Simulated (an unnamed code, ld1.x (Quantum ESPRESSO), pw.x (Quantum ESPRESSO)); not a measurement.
**Equation-of-state test of one PAW potential (B (Z = 5))**

ld1.x (Quantum ESPRESSO) 7.5 input, shortened:

```
&input
   title='B', zed=5., rel=1, dft='PBESOL', iswitch=3,
   config='[He] 2s2 2p1 3d-2'
 /
 &inputp
   pseudotype=3, lpaw=.true., tm=.true., lloc=-2, rcloc=3.05,
   nlcc=.true., new_core_ps=.true., rcore=1.10,
   which_augfun='PSQ', rmatch_augfun_nc=.true.
 /
5
2S  1  0   2.00   0.00  1.20  1.45  0.0
2S  1  0   0.00   0.10  1.20  1.45  0.0
2P  2  1   1.00   0.00  2.80  3.70  0.0
2P  2  1   0.00   2.35  2.80  3.70  0.0
3D  3  2  -2.00   0.45  3.40  3.65  0.0
 &test
   configts(1)='2s2 2p1'
 /
```

Atomic tests: cutoffs needed: 6 Ry and 15 Ry (the cutoffs (Ry, on a coarse ladder) from which the occupation-weighted sum of valence levels, in a spherical-Bessel basis at the reference potential, stays within 10 and 1 mRy of its value at 400 Ry); ghost test: no extra level below or beside the all-electron valence levels (s, p, d, f tested) (spherical-Bessel basis up to 400 Ry, 20 bohr box); largest excitation error: -57 meV (all-electron minus pseudo) for 2s1 2p1, out of 7 test configurations.

Crystal test: bcc B in pw.x 7.5, no spin, 18³ k-points, Fermi–Dirac smearing 0.01 Ry, cutoffs 40/320 Ry. The reference is all-electron LAPW (unnamed code) with the same functional, mesh and smearing; V0 and B0 come from Birch–Murnaghan fits to the pressures at five volumes. Errors are pseudo minus all-electron; Δ is the rms difference of the E(V) curves that follow from these fits, minima aligned, over ±6 % about the mean V0. Mesh and smearing are coarse, so the numbers serve the comparison and aren't converged zero-temperature values; the lattice is a test structure that the element need not adopt.

All-electron: a0 = 2.298 Å (V0 = 6.07 Å³/atom), B0 = 237.8 GPa.

How far does the potential miss the all-electron equation of state?

converged, but broken (pressure over 100 GPa off). The pressure does not cross zero within the volumes sampled, so no fit is given. The largest radius (3.70 bohr) exceeds half the bond length (1.88 bohr), so the spheres overlap, which is one possible source of error among others. A pressure error of this size marks a broken potential; the numbers have no physical meaning.

```csv
V (Å³/atom),P all-electron (GPa),P pseudo (GPa)
5.793,12.35,306.46
5.946,5.20,272.58
6.098,-1.07,245.96
6.250,-6.52,224.03
6.403,-11.24,208.10
```

At the middle volume, how do free energy and pressure move when the wave cutoff is lowered (ecutrho held at 320 Ry)?

```csv
cutoff (Ry),shift of F (meV/atom),shift of P (GPa)
18,+21.0,-0.27
24,+3.2,+0.00
32,+0.9,-0.01
```

The 8 pw.x runs together took about 23 s on one core of a shared server CPU.
